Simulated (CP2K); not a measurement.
Crystal: TiO.

```
Ti O
1.0
     3.49211    0.00000    0.00000
     1.74605    3.02425    0.00000
     1.74605    1.00808    2.85129
Ti O
1 1
Direct
  0.00000 0.00000 0.00000
  0.25000 0.25000 0.25000
```

The cell comes from a database or a generator and needn't be the stable form of this composition.

Base run:

| Property | Result |
| --- | --- |
| Program | CP2K 2026.2 |
| Functional | r2SCAN |
| Potentials or basis | POTENTIAL_UZH Ti GTH-PBE-q12, O GTH-PBE-q6; TZVP-MOLOPT-PBE-GTH basis |
| Density cutoff | 11565 eV |
| k mesh | 9 × 9 × 9 |
| Occupations | fermi-dirac, width 0.05 eV |
| Spin | no spin polarisation |

Its results: band gap on the k mesh none (metal or under the smearing width); pressure -24.7 GPa.

**Question.** After a change of settings the same cell gave: band gap on the k mesh none (metal or under the smearing width); pressure -18.2 GPa. Which change was it?
A. functional from r2SCAN to RPBE
B. functional from r2SCAN to LDA
C. functional from r2SCAN to HLE16
D. functional from r2SCAN to PBEsol

**Answer.** A.

Caveats: the potentials were made for another functional, which shifts forces and pressure; the basis of atomic orbitals isn't converged, which shifts pressures, moduli and gaps; semilocal functionals often make such compounds metallic where correlation or magnetic order opens a gap, which also shifts bond lengths.

Runs at the PBE level aren't shown here.

Timing: 6 timed runs behind this (inputs of 2 atoms) took 51 s to 2.9 min of wall time each (median 57 s), on one thread of Arm Neoverse V1. Among them: LDA band structure, 51 s; PBEsol band structure, 54 s; RPBE band structure, 60 s; HLE16 band structure, 83 s; r2SCAN band structure, 2.9 min. Each time covers all that its run computed. The hosts were shared with other jobs, which can slow a run.
